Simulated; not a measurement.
## Pt2Cl under compression: one row to predict

The structure comes from a generated guess, relaxed at this level; another structure or a mixture of phases may lie lower.

Computed with an electronic-structure code, DFT PBE, scalar-relativistic, plane waves, PAW. Cutoff 420 eV, Γ-centred 12×12×6 mesh (3-atom cell), Gaussian smearing of 0.10 eV, no spin polarisation.

```
CELL_PARAMETERS angstrom
2.80000 0.00000 0.00000
-1.40000 2.42487 0.00000
0.00000 0.00000 7.46037
ATOMIC_POSITIONS crystal
Pt 0.00000 0.00000 0.32934
Pt 0.00000 0.00000 0.67066
Cl 0.00000 0.00000 0.00000
```

The cell was set to several volumes, with shape and atoms relaxed at each where symmetry leaves them free. Pressure is positive in compression, and energies count from the lowest row. No row has a gap on its mesh.

```tsv
row	V (Å³/atom)	P (GPa)	ΔE (meV/atom)
1	14.858	26.44	144.8
2	15.365	?	?
3	15.871	10.65	31.0
4	16.378	4.79	7.1
5	16.884	0.00	0.0
6	17.391	-3.92	6.6
7	17.898	-7.11	24.2
8	18.573	-10.44	61.7
```

**Question.** Find B = −V·ΔP/ΔV from rows 4 and 6 and from rows 1 and 3, and from the two its slope B′ and its value B0 at zero pressure.

**Answer.** Rows 4 and 6 give −(16.378 + 17.391)/2 × (-3.92 − (4.79))/(17.391 − 16.378) = 145.2 GPa at a mean pressure of 0.44 GPa. Rows 1 and 3 give −(14.858 + 15.871)/2 × (10.65 − (26.44))/(15.871 − 14.858) = 239.5 GPa at a mean pressure of 18.55 GPa. So B′ = (239.5 − 145.2)/(18.55 − (0.44)) = 5.21 and B0 = 145.2 − 5.21 × (0.44) = 142.9 GPa. A third-order Birch–Murnaghan fit to all the energies gives B0 = 144.1 GPa and B′ = 5.8.

**Question.** Estimate the pressure and energy of row 2.

**Answer.** From row 5, V0 = 16.884 × (1 + (0.00)/142.9) = 16.884 Å³/atom. Murnaghan's form P = (B0/B′)·[(V0/V)^B′ − 1] gives (142.9/5.21) × [(16.884/15.365)^5.21 − 1] = 17.40 GPa; the computed pressure is 17.78 GPa, so the estimate is off by -0.38 GPa. The work of compression from row 3, with the mean of the two pressures, gives ΔE = 31.0 + (17.40 + 10.65)/2 × (15.871 − 15.365)/160.2 × 1000 = 75.3 meV/atom (1 eV/Å³ = 160.2 GPa); the computed value is 75.4 meV/atom.

These runs have no spin–orbit coupling, which can matter for Pt. An odd number of electrons in the primitive cell allows no gap without spin; a larger cell or a magnetic state could open one. All volumes keep the k mesh of the relaxed cell. A later test with randomly moved atoms came back to the same energy, though modes that don't fit the test's cell weren't probed.

Wall-clock times with 3 atoms in the input, where recorded: PBE fixed-volume relaxation (7 runs), 17 to 23 s each; PBE cell relaxation (2 runs), 18 to 24 s each. They ran on one thread of Intel Xeon at 2.7 GHz. Launch command: `dft run input.yaml --threads 1 --pin off --max-ram 2560MiB --backend cpu --events-out ev --progress --plain --runs-dir out`. This isn't a like-for-like benchmark. The hosts were shared with other jobs. The program was a development build.
